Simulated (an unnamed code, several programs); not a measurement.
AlGaN2, ordered on the zincblende lattice (P-4m2) with 4 atoms a cell, relaxed with r2SCAN in the unnamed code (plane waves, PAW): space group P-4m2 (No. 115), tetragonal; conventional cell a = 3.138 Å, c = 4.423 Å, 10.89 Å³ an atom. Around Al lie 4 N at 1.89 Å; around N lie 2 Al at 1.89 Å and 2 Ga at 1.95 Å; around Ga lie 4 N at 1.95 Å. The cell was then scaled with its shape and fractional coordinates held, which makes it stiffer than a relaxed compression. Computed, not measured; no magnetism was allowed, and whether the structure is a known phase isn't checked.

```csv
V (Å³/atom),E (meV/atom)
10.237,27.64
10.564,6.55
10.891,0.00
11.544,22.61
```

Q: Pass a cubic E = c₀ + c₁u + c₂u² + c₃u³, with u = V − 10.809 Å³, through these points.

A: c₀ = 0.38, c₁ = -9.632, c₂ = 61.118, c₃ = -9.3483 (meV and Å³).

Q: Where is the minimum, and what bulk modulus follows?

A: dE/du = 0 at u = +0.080, so V₀ = 10.89 Å³. B = V₀ d²E/dV² = 10.89 × (2c₂ + 6c₃u) = 10.89 × 117.733 = 1282 meV/Å³, and 1 meV/Å³ is 0.16022 GPa: 205 GPa. A third-order Birch-Murnaghan fit to all five points gives 10.89 Å³ and 204 GPa.

Q: Predict the energy and the pressure at the withheld volume, 11.218 Å³.

A: With u = +0.409: E ≈ 6.02 meV and P = −dE/dV ≈ -5.72 GPa. The run gives 5.95 meV and, from its stress, -5.68 GPa.

Cost: 5 of the runs behind this (r2SCAN single point; inputs of 4 atoms) took 3.5 to 4 s of wall time each (median 3.8 s), on 2 threads of Arm Neoverse V2. Launch command: `dft run input.yaml --threads 2 --pin off --max-ram 2764MiB --backend cpu --events-out ev --progress --plain --runs-dir out`. The hosts were shared, and the unnamed code was a development build.
